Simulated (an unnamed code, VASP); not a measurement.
## One calculation of AlRu, two programs

Contents of INCAR:

```
PREC = Accurate
ENCUT = 520
EDIFF = 1E-6
ISMEAR = -1
SIGMA = 0.05
LREAL = False
LASPH = True
NELM = 60
ALGO = Normal
ISIF = 2
LWAVE = False
LCHARG = False
GGA = CA
NBANDS = 25
```

File KPOINTS:

```
Automatic mesh
0
Gamma
  12 9 9
```

File POSCAR:

```
AlRu
1.0
    0.0000000000      0.0000000000      2.9535694198
    2.9535694198     -2.9535694198      0.0000000000
    2.9535694198      2.9535694198      0.0000000000
Ru Al
2 2
Direct
    0.0000000000      0.0000000000      0.0000000000
    0.0000000000      0.5000000000      0.5000000000
    0.5000000000      0.5000000000      0.0000000000
    0.5000000000      0.0000000000      0.5000000000
```

Input for the unnamed code:

```yaml
crystal:
  lattice:
    - [0.0, 0.0, 2.9535694198]
    - [2.9535694198, -2.9535694198, 0.0]
    - [2.9535694198, 2.9535694198, 0.0]
  atoms:
    - { symbol: Ru, position: [0.0, 0.0, 0.0] }
    - { symbol: Ru, position: [0.0, 0.5, 0.5] }
    - { symbol: Al, position: [0.5, 0.5, 0.0] }
    - { symbol: Al, position: [0.5, 0.0, 0.5] }
kpoints:
  mp_grid: { grid: [12, 9, 9] }
scf:
  occupations: { method: fermi_dirac, width: 0.05 }
hamiltonian:
  xc: lda
  pseudopotentials: { kind: paw }
output:
  forces: true
  stress: true
  eigenvalues: true
```

Alike in both runs: task single point; functional LDA; k mesh 12 × 9 × 9; occupations fermi-dirac, width 0.05 eV; no spin polarisation.

|  | VASP | unnamed code |
| --- | --- | --- |
| version | VASP 6.6.1 | unnamed code |
| potentials or method | VASP PAW LDA potentials, release 64 (Ru_pv, Al) | PAW with the unnamed code's default frozen-core files, scalar-relativistic |
| plane-wave cutoff (eV) | 520 | 420 |
| valence electrons in the cell | 34 | 38 |

```tsv
	VASP	unnamed code	unnamed code less VASP
pressure (GPa)	0.6	0.0	-0.61
```

The two sets of potentials don't hold the same shells in valence.

Caveats: the run breaks the cell's symmetry a little (VASP).

Cost of the runs:

- unnamed code: 1.5 s of wall time on 2 threads of an Intel Xeon 6975P-C (Granite Rapids), started by `dft run input.yaml --threads 2 --pin off --max-ram 4096MiB --backend cpu --events-out ev --progress --plain --runs-dir out`.

Each run was timed once on a host shared with other jobs, which can slow it. A run may also have computed things that aren't shown. The unnamed code was a development build. These times show the scale of the cost.
